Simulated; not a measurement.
Two free-standing sheets computed with an electronic-structure code: NaF (honeycomb monolayer, relaxed with r2SCAN, a = 3.686 Å); YN (honeycomb monolayer, relaxed with r2SCAN, a = 3.795 Å). These are one-electron levels of isolated sheets against the vacuum level; interface dipoles and quasiparticle corrections are left out. Simulated, non-magnetic, generated structures, which need not be known phases.

| level | NaF valence top (eV) | NaF conduction bottom (eV) | YN valence top (eV) | YN conduction bottom (eV) |
| --- | --- | --- | --- | --- |
| PBE | -6.88 | -1.40 | -3.21 | -2.41 |
| r2SCAN | -7.27 | -0.91 | -3.33 | -2.19 |
| HSE06 | -8.36 | -1.06 | -3.92 | -2.10 |
| PBE0 | -8.77 | -0.75 | -4.32 | -1.77 |

**Question.** Work out the band offsets of the pair with HSE06.

**Answer.** Valence offset: -3.92 − (-8.36) = 4.44 eV, with YN on top. Conduction offset: |-1.06 − (-2.10)| = 1.04 eV, with YN lower.

**Question.** Which type of alignment is that, and where do carriers collect?

**Answer.** Type I: both edges of YN lie inside the gap of NaF, so electrons and holes collect in YN. All levels in the table give this type.

**Question.** What is the lattice mismatch?

**Answer.** (3.795 − 3.686)/3.686 = +3.0 %, so a stack forms a moiré pattern or strains both layers.

**Question.** Do the edges of YN straddle the water redox levels at pH 0, −4.44 and −5.67 eV?

**Answer.** The conduction bottom, -2.10 eV, lies 2.34 eV above H⁺/H₂, and the valence top, -3.92 eV, 1.75 eV above O₂/H₂O: no.

Where an edge lies off the special points, it is a point of the mesh or the k point where a search put PBE's edge or least direct gap, reused for the other functionals, whose own edges may lie a little apart; PBE's own value is read along its path and can be a few hundredths of an eV high.

The meshes of the hybrids are coarse, so their gaps aren't converged to the digits shown.

Cost: 12 timed runs behind this (inputs of 2 atoms) took 5.5 to 39 s of wall time each (median 24 s), on 2 threads of AMD EPYC 7R13 (Zen 3), plus one NVIDIA H100 GPU for 8 of the runs. For example: PBE band structure (2 runs), 5.5 s each on 2 threads; r2SCAN relaxation (2 runs), 14 to 21 s each on one NVIDIA H100 GPU, with 2 threads; PBE0 single point (2 runs), 29 s each on one NVIDIA H100 GPU, with 2 threads; PBE relaxation (2 runs), 34 to 39 s each on one NVIDIA H100 GPU, with 2 threads. Each time covers all that its run computed. The hosts were shared, and the program was a development build.
